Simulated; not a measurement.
**Ge started on a Ti site and an O vacancy, 3.49 Å apart on the ideal sites in rutile TiO2, 71 atoms, charge −1**

These are results of DFT, PBEsol, PAW, plane waves, not measurements.

Command:

```sh
dft run in.yaml --threads 8 --pin off --max-ram 118750MiB --runs-dir r --events-out ev --progress --plain --backend cuda --devices 0, --max-vram 170GiB
```

The input less its lattice and atoms (starting moments on atoms near the defect: 1 μB in all):

```yaml
crystal:
  symmetry: { detect: false }
kpoints:
  mp_grid: { grid: [1, 1, 1], shift: [0.25, 0.25, 0.25] }
hamiltonian:
  xc: pbesol
total_charge: -1
magnetization:
  spin_polarized: true
scf:
  occupations: { method: fermi_dirac, width: 0.01 }
relax:
  f_tol: 0.03
  max_steps: 80
  escape_saddle: false
  adjacent_minimum: "off"
output:
  forces: true
  eigenvalues: true
  populations: true
  charged_corrections: { epsilon: 100 }
```

Start:

```xyz
71
Lattice="9.1828 0.0000 0.0000 0.0000 9.1828 0.0000 0.0000 0.0000 8.8166" Properties=species:S:1:pos:R:3 pbc="T T T"
Ti    9.1488    9.1720    0.0091
Ti    0.0069    9.1787    2.9425
Ti    9.1731    9.1517    5.8925
Ti    0.0306    4.5933    0.0135
Ti    9.1717    4.6015    2.9167
Ti    9.1784    4.6340    5.8904
Ti    4.6132    9.1816    0.0084
Ti    4.6239    0.0206    2.9551
Ti    4.5767    0.0536    5.9076
Ti    4.6276    4.5927    8.8088
Ti    4.5616    4.5882    5.8854
Ti    2.2951    2.2885    1.4796
Ti    2.2926    2.2679    4.4134
Ti    2.2975    2.3214    7.3510
Ti    2.2993    6.8838    1.4516
Ti    2.2772    6.9139    4.3849
Ti    2.2788    6.9084    7.3287
Ti    6.9198    2.3110    1.4811
Ti    6.8932    2.3125    4.4280
Ti    6.8899    2.3068    7.3525
Ti    6.8885    6.8643    1.5020
Ti    6.8624    6.9216    4.3795
Ti    6.8832    6.9053    7.3754
Ge    4.5768    4.5879    2.9188
O     1.4180    1.3699    8.8135
O     1.4236    1.3856    2.9016
O     1.4320    1.4222    5.8941
O     1.3756    6.0156    0.0195
O     1.3979    5.9925    5.8620
O     5.9605    1.3882    8.8085
O     5.9830    1.3957    2.9444
O     6.0023    1.3731    5.8697
O     6.0162    5.9857    0.0426
O     5.9747    5.9928    2.9467
O     5.9924    5.9797    5.8685
O     3.1725    3.1595    8.7893
O     3.1774    3.1477    2.9327
O     3.2094    3.1895    5.8375
O     3.1980    7.7723    0.0198
O     3.1758    7.7597    2.9191
O     3.1566    7.7902    5.8776
O     7.7788    3.1485    8.7712
O     7.7740    3.1780    2.9393
O     7.7761    3.2048    5.8428
O     7.7940    7.7580    8.8134
O     7.8000    7.7719    2.9526
O     7.8049    7.7706    5.8719
O     0.8940    3.6587    1.4548
O     0.8706    3.6687    4.3757
O     0.8929    3.6745    7.3417
O     0.8977    8.2694    1.4594
O     0.8967    8.2486    4.4168
O     0.8988    8.2776    7.3479
O     5.4907    3.6941    1.4261
O     5.5235    3.7157    4.3673
O     5.4590    3.6836    7.3779
O     5.4915    8.2839    1.4535
O     5.4903    8.2476    4.4181
O     5.5282    8.3088    7.3265
O     3.6846    0.8703    1.4434
O     3.7211    0.9049    4.4186
O     3.6705    0.9047    7.3248
O     3.6759    5.5085    1.5027
O     3.7135    5.4884    4.4244
O     3.6716    5.4994    7.3160
O     8.2957    0.8726    1.4750
O     8.2639    0.9030    4.4019
O     8.2795    0.9062    7.3769
O     8.2580    5.5019    1.4528
O     8.3164    5.4939    4.4308
O     8.2568    5.5018    7.3540
```

Steps:

```csv
step,energy less the first (eV),largest force component (eV/Å)
start,0.000,1.228
1,-0.680,0.908
2,-1.295,0.988
3,-1.473,1.091
4,-1.603,0.879
5,-1.729,0.213
6,-1.749,0.169
7,-1.752,0.155
8,-1.758,0.081
9,-1.762,0.056
10,-1.763,0.035
11,-1.763,0.026
```

End:

```xyz
71
Lattice="9.1828 0.0000 0.0000 0.0000 9.1828 0.0000 0.0000 0.0000 8.8166" Properties=species:S:1:pos:R:3 pbc="T T T"
Ti    9.1672    9.1487    0.0271
Ti    9.1593    9.1789    2.9352
Ti    9.1671    9.1737    5.8438
Ti    0.0412    4.6315    0.0126
Ti    8.9830    4.3745    2.9383
Ti    0.0517    4.6315    5.8758
Ti    4.6488    0.0520    8.8016
Ti    4.5842    9.1615    2.9418
Ti    4.6568    0.0567    5.8992
Ti    4.5788    4.5540    8.7612
Ti    4.5623    4.5823    5.9214
Ti    2.3029    2.2941    1.4570
Ti    2.3149    2.3078    4.3821
Ti    2.2618    2.2601    7.3303
Ti    2.5037    7.0369    1.2783
Ti    2.5186    7.0675    4.5765
Ti    2.1435    6.7944    7.3265
Ti    6.7378    2.2557    1.4382
Ti    6.7538    2.3034    4.4469
Ti    7.0608    2.3931    7.3545
Ti    6.8641    6.8596    1.4851
Ti    6.8795    6.8612    4.4192
Ti    6.8841    6.8694    7.3599
Ge    4.5549    4.6149    2.9332
O     1.3897    1.3841    0.0103
O     1.3896    1.4086    2.9361
O     1.3893    1.3824    5.8666
O     1.4110    6.0077    0.1121
O     1.4221    6.0011    5.7325
O     6.0013    1.4248    8.7530
O     5.9633    1.3527    2.9599
O     6.0025    1.4252    5.9115
O     5.9817    5.9672    0.0033
O     5.9527    5.9477    2.9313
O     5.9724    5.9778    5.8756
O     3.1946    3.1811    8.8143
O     3.2297    3.1995    2.9408
O     3.1913    3.1878    5.8713
O     3.2392    7.8124    8.6859
O     3.1317    7.7278    2.9228
O     3.2420    7.8165    6.0215
O     7.7915    3.2116    0.0802
O     7.7371    3.1153    2.9279
O     7.8035    3.2096    5.8077
O     7.7826    7.7707    0.0083
O     7.7494    7.7830    2.9430
O     7.7821    7.7702    5.8606
O     0.9331    3.7432    1.5117
O     0.9299    3.7403    4.3618
O     0.8979    3.6764    7.3458
O     0.9202    8.2283    1.4944
O     0.9308    8.2406    4.3816
O     0.8698    8.2315    7.3428
O     5.4460    3.6876    1.5222
O     5.4576    3.7056    4.3480
O     5.5366    3.6931    7.3400
O     5.4654    8.2600    1.4588
O     5.4524    8.2505    4.4162
O     5.5384    8.3165    7.3507
O     3.6802    0.8759    1.4636
O     3.6726    0.8651    4.4117
O     3.7164    0.9260    7.3481
O     3.6443    5.4877    1.5243
O     3.6556    5.4952    4.3453
O     3.6271    5.4796    7.3540
O     8.2649    0.8659    1.4628
O     8.2836    0.8768    4.4090
O     8.3006    0.9110    7.3461
O     8.3360    5.5128    1.5234
O     8.3240    5.5051    4.3561
O     8.2877    5.4966    7.3444
```

Self-consistency was reached.

Time: 21 s of wall time on one NVIDIA GB200 with 8 processor threads, on a host shared with other runs; peak host memory 2.4 GiB.

(1) How much energy did the relaxation gain, and which atom moved most?

The moment started at 1 μB and ended at 1.0 μB; no other spin state is shown. The one k point has no symmetry partners, which can distort the end along one axis.

## Answers

(1) 1.76 eV in 11 steps, from a start with small random displacements; atom 16 (Ti) moved 0.34 Å, the median atom 0.06 Å (drift of the whole cell removed).
